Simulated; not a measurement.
# H$_{2}$Se: input and output

input.yaml

```yaml
crystal:
  lattice:
    - [4.931824, 0.0, 0.0]
    - [0.0, 4.931824, 0.0]
    - [0.0, 0.0, 3.298037]
  atoms:
    - { symbol: H, position: [0.306, 0.306, 0.0] }
    - { symbol: H, position: [0.194, 0.806, 0.5] }
    - { symbol: H, position: [0.694, 0.694, 0.0] }
    - { symbol: H, position: [0.806, 0.194, 0.5] }
    - { symbol: Se, position: [0.0, 0.0, 0.0] }
    - { symbol: Se, position: [0.5, 0.5, 0.5] }
  symmetry: { tolerance: 0.0003 }
kpoints:
  mp_grid: { grid: [5, 5, 8], shift: [0, 0, 0] }
  band_path:
    path:
      - [0.0, 0.0, 0.0]
      - [0.0, 0.5, 0.0]
      - [0.5, 0.5, 0.0]
      - [0.0, 0.0, 0.0]
      - [0.0, 0.0, 0.5]
      - [0.0, 0.5, 0.5]
      - [0.5, 0.5, 0.5]
      - [0.0, 0.0, 0.5]
    npoints: 7
magnetization:
  noncollinear: true
  spin_orbit: true
scf:
  occupations: { method: fermi_dirac, width: 0.0227 }
  lower_state_search: "off"
  max_iter: 200
hamiltonian:
  pseudopotentials: { kind: paw_fr }
  xc: r2scan
basis:
  ecutwfc: 500
  fft_grid_basis: typed
output:
  forces: true
  stress: true
  eigenvalues: true
  bader: true
  populations: true
  elf: true
  write_potential: true
  volumetric_format: npy
  dos:
    e_range: [-12, 8]
    de: 0.05
    projected: { site_lists: { H: [H], Se: [Se] } }
    method: { smearing: { sigma: 0.1, scheme: gaussian } }
checkpoint:
  read: saved_state
```

The run starts from an earlier solution of this cell. The state carries no moments; the state need not be the lowest.

Output (shortened):

```
SCF iter   1: F=-11009.1913 eV  Δρ=3.00e-3  dr2=3.97e-3  dr2_τ=1.99e-5  dr2_m=0.00e0 (ungated)  |M|=0.00e0 ∫|m|=0.00e0 μB  defer=2
SCF iter   2: F=-11009.1921 eV  Δρ=2.21e-3  dr2=2.34e-3  dr2_τ=2.15e-5  dr2_m=0.00e0 (ungated)  |M|=0.00e0 ∫|m|=0.00e0 μB  defer=10
SCF iter   3: F=-11009.1925 eV  Δρ=5.15e-4  dr2=2.46e-4  dr2_τ=1.13e-6  dr2_m=0.00e0 (ungated)  |M|=0.00e0 ∫|m|=0.00e0 μB  defer=12
SCF iter   4: F=-11009.1925 eV  Δρ=2.06e-4  dr2=2.85e-5  dr2_τ=1.62e-7  dr2_m=0.00e0 (ungated)  |M|=0.00e0 ∫|m|=0.00e0 μB  defer=12
SCF iter   5: F=-11009.1925 eV  Δρ=3.45e-5  dr2=1.51e-6  dr2_τ=5.40e-9  dr2_m=0.00e0 (ungated)  |M|=0.00e0 ∫|m|=0.00e0 μB  defer=12
SCF iter   6: F=-11009.1925 eV  Δρ=1.33e-5  dr2=2.02e-7  dr2_τ=5.27e-10  dr2_m=0.00e0 (ungated)  |M|=0.00e0 ∫|m|=0.00e0 μB  defer=12
SCF iter   7: F=-11009.1925 eV  Δρ=3.24e-6  dr2=1.04e-8  dr2_τ=3.55e-11  dr2_m=0.00e0 (ungated)  |M|=0.00e0 ∫|m|=0.00e0 μB
Magnetization: |M| = 0.0000 μB,  M = (+0.0000, +0.0000, +0.0000) μB
Absolute magnetization: 0.0000 μB (∫|m|)
  site 0: m = (+0.0000, +0.0000, +0.0000) μB, |m| = 0.0000 μB  (R = 0.88 Å)
  site 1: m = (+0.0000, +0.0000, +0.0000) μB, |m| = 0.0000 μB  (R = 0.88 Å)
  site 2: m = (+0.0000, +0.0000, +0.0000) μB, |m| = 0.0000 μB  (R = 0.88 Å)
  site 3: m = (+0.0000, +0.0000, +0.0000) μB, |m| = 0.0000 μB  (R = 0.88 Å)
  site 4: m = (+0.0000, +0.0000, +0.0000) μB, |m| = 0.0000 μB  (R = 0.88 Å)
  site 5: m = (+0.0000, +0.0000, +0.0000) μB, |m| = 0.0000 μB  (R = 0.88 Å)
Free energy (F): -11009.1925 eV
Harris-Foulkes:  -11009.1925 eV  (|F-HF|=1.06e-8)
Internal energy: -11009.1883 eV  (E = F + TS)
E sigma→0 (E₀):  -11009.1904 eV
Entropy (-TS):   -0.0042 eV (-0.704 meV/atom)
Fermi energy:    4.1938 eV
--- Per-component energies (eV) ---
  E_band       = -926.1400
  E_kinetic    = 274.0144
  E_local      = -5435.5081  (includes V_loc(G=0)·N_el)
  E_nonlocal   = -1182.8803
  E_hartree    = 2625.1370
  E_xc         = -224.9052
  E_vxc        = -252.6641  (∫ρ·V_xc dr)
  E_paw        = -3847.3614  (= ΣΔE_a)
  E_vpaw       = 407.4279  (= ΣTr[D̂ρ^β])
  E_aug_tail   = -0.0015  (compensation charges beyond the density's cutoff)
  E_vtau       = 13.2007  (kinetic-family band-sum trace: ∫τ·v_τ [+ j·A + Jᵃ·Aᵃ] dr)
  E_ewald      = -3214.1877
  E_core_change = -3.4955  (= ΣΔE_core)
  E_smearing   = -0.0042  (= −TS)
--- Stress (GPa, compression-positive) ---
       -9.9824       0.0000       0.0000
        0.0000      -9.9824       0.0000
        0.0000       0.0000     -11.2998
  P = ⅓ Tr σ = -10.4215 GPa (-104.215 kbar)
--- Löwdin populations: 6 sites ---
  site symbol       q [e]
     0      H      0.9622
     1      H      0.9622
     2      H      0.9622
     3      H      0.9622
     4     Se     16.0263
     5     Se     16.0263
  spilling = 0.0027 (of n_electrons = 36.0000)
--- Bader charges: 6 sites ---
  site symbol  charge [e]  shift [e]  m_x [muB]  m_y [muB]  m_z [muB]
     0      H      0.0604     0.0000     0.0000     0.0000     0.0000
     1      H      0.0604     0.0000     0.0000     0.0000     0.0000
     2      H      0.0604     0.0000     0.0000     0.0000     0.0000
     3      H      0.0604     0.0000     0.0000     0.0000     0.0000
     4     Se     -0.1208     0.0000     0.0000     0.0000     0.0000
     5     Se     -0.1208     0.0000     0.0000     0.0000     0.0000
```

Absolute energies hang on the potentials; compare differences alone.

Origin: a known structure type with other elements, at an estimated volume, so it need not be a known compound.

Run time: the run behind this (6 atoms in its input) took 53 s (wall time) on 2 threads (processor not recorded). The program was a development build.
